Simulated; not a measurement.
Crystal: TiSe.

```
Ti Se
1.0
     3.20359    0.00000    0.00000
     0.00000    3.20359    0.00000
     0.00000    0.00000    3.20359
Ti Se
1 1
Direct
  0.00000 0.00000 0.00000
  0.50000 0.50000 0.50000
```

The cell was built by a generator and needn't be a form met in nature.

- Program: an electronic-structure code
- Task: relaxation of cell and atoms
- Functional: RPBE
- Dispersion: D3(BJ)
- Potentials or basis: built-in PAW
- Cutoff: 420 eV (not typed: the program's choice for these potentials)
- k mesh: 8 × 8 × 8
- Occupations: fermi-dirac, width 0.05 eV
- Spin: no spin polarisation

At the start: volume 16.44 Å³/atom.

Task: How do energy, volume and symmetry change on relaxing?

Result: It ends after 6 steps and the volume is 12.97 Å³/atom (-21.1 %); space group Pm-3m (No. 221, to 0.05 Å).

The path:
| step | energy change (eV) | largest force (eV/Å) | volume (Å³) |
| --- | --- | --- | --- |
| 1 | 0.0000 | 0.0000 | 32.88 |
| 2 | -0.7376 | 0.0000 | 28.30 |
| 3 | -0.8317 | 0.0000 | 24.80 |
| 4 | -0.8688 | 0.0000 | 25.98 |
| 5 | -0.8689 | 0.0000 | 25.93 |
| 6 | -0.8666 | 0.0000 | 25.93 |

Final structure:
```
Ti Se
1.0
     2.95986    0.00000    0.00000
     0.00000    2.95986    0.00000
     0.00000    0.00000    2.95986
Ti Se
1 1
Direct
  0.00000 0.00000 0.00000
  0.50000 0.50000 0.50000
```

Caveat: the volume moved by over 15 %; the plane-wave basis is chosen anew once the cell has moved, so the energies of steps on either side of that aren't comparable; pairwise dispersion overbinds metals, which lowers pressure and volume; the PAW data sets come from PBE, with cores solved anew for the run's functional, which leaves a small shift of forces and pressure.

Time and hardware: the RPBE+D3(BJ) cell relaxation behind this (2 atoms in its input) needed 7.3 s of wall time on 2 threads of Intel Xeon at 2.7 GHz, with a peak memory of 0.37 GiB. Launch command: `dft run input.yaml --threads 2 --pin off --max-ram 5632MiB --backend cpu --events-out ev --progress --plain --runs-dir out`. The host was shared, and the program was a development build.
